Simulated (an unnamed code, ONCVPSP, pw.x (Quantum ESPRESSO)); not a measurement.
**magnesium: does the ONCV potential hold in the solid?**

ONCVPSP 4.0.1.1 (patched build) input, shortened (lines: element, Z, core and valence counts, functional; n l f; lmax; l rc ep ncon nbas qcut; lloc lpopt rc5 dvloc0; l nproj debl; icmod fcfact rcfact), PBE, scalar-relativistic:

```
  Mg 12.00    3    1        4      upf
    1    0    2.00
    2    0    2.00
    2    1    6.00
    3    0    2.00
    2
    0    2.40    0.00    4    9    2.70
    1    2.25    0.42    3    7    4.30
    2    2.45    0.13    3    7    3.30
    4    2    1.50    3.00
    0    1    3.70
    1    2    2.50
    2    2    2.20
    1    0.25    0.00
```

Crystal test: fcc Mg in pw.x 7.5, no spin, 13³ k-points, Fermi–Dirac smearing 0.01 Ry, cutoffs 50/200 Ry. The reference is all-electron LAPW (unnamed code) with the same functional, mesh and smearing; V0 and B0 come from Birch–Murnaghan fits to the pressures at five volumes. Errors are pseudo minus all-electron; Δ is the rms difference of the E(V) curves that follow from these fits, minima aligned, over ±6 % about the mean V0. Mesh and smearing are coarse, so the numbers serve the comparison and aren't converged zero-temperature values; the lattice is a test structure that the element need not adopt.

```tsv
V (Å³/atom)	P all-electron (GPa)	P pseudo (GPa)
22.038	1.91	1.19
22.618	0.86	0.20
23.198	-0.07	-0.67
23.778	-0.88	-1.44
24.358	-1.60	-2.11
```

All-electron: a0 = 4.524 Å (V0 = 23.15 Å³/atom), B0 = 35.0 GPa.

Pseudopotential: mean pressure error (GPa): -0.61; a0 (Å): 4.498; a0 error (%): -0.59; B0 error (%): +0.9; Δ (meV/atom): 3.1. This is a poor potential for the solid.

At the middle volume, how do free energy and pressure move when the wave cutoff is lowered (ecutrho kept at four times it)?

| cutoff (Ry) | shift of F (meV/atom) | shift of P (GPa) |
| --- | --- | --- |
| 22 | +2.8 | +0.02 |
| 30 | +1.3 | +0.00 |
| 40 | +0.8 | +0.01 |

The run at the middle volume (84 k-points, 6 iterations) took about 6.4 s on one core of a shared host (Intel(R) Xeon(R) Platinum 8488C, 96 threads, 372 GiB, load 31).
